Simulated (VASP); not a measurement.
ZrS2, 3 atoms in the cell. The typed cell holds 3 atoms: a = 6.510 Å, b = 6.504 Å, c = 6.507 Å, α = 31.64°, β = 31.95°, γ = 31.80°. The cell was built by a generator and needn't be a form met in nature. The cell isn't the ideal one: shear_xy strain +1.1%.

| Quantity | Value |
| --- | --- |
| Program | VASP 6.6.1 |
| Task | single point |
| Functional | PBE |
| Potentials or basis | VASP PAW PBE potentials, release 64 (Zr_sv, S) |
| Cutoff | 520 eV |
| k mesh | 8 × 8 × 8 |
| Occupations | fermi-dirac, width 0.02 eV |
| Spin | no spin polarisation |
| Dipole correction | no |
| Further INCAR settings | ALGO = Normal; EDIFF = 1e-06; NBANDS = 19 |

Potentials or basis: VASP PAW PBE potentials, release 64 (Zr_sv, S).

The run is started by

```console
$ cat potpaw_PBE.64/Zr_sv/POTCAR potpaw_PBE.64/S/POTCAR > POTCAR
$ mpirun -np 1 vasp_std > vasp.out
```

Hardware: 1 thread of Intel(R) Xeon(R) 6975P-C (Granite Rapids), on a shared host.

Task: Estimate the wall time of this run.

Result: Run time: 4.8 min on 1 thread of Intel(R) Xeon(R) 6975P-C (Granite Rapids) (shared host), peak memory 0.53 GiB. Counts: scf iterations 13, k points 260.
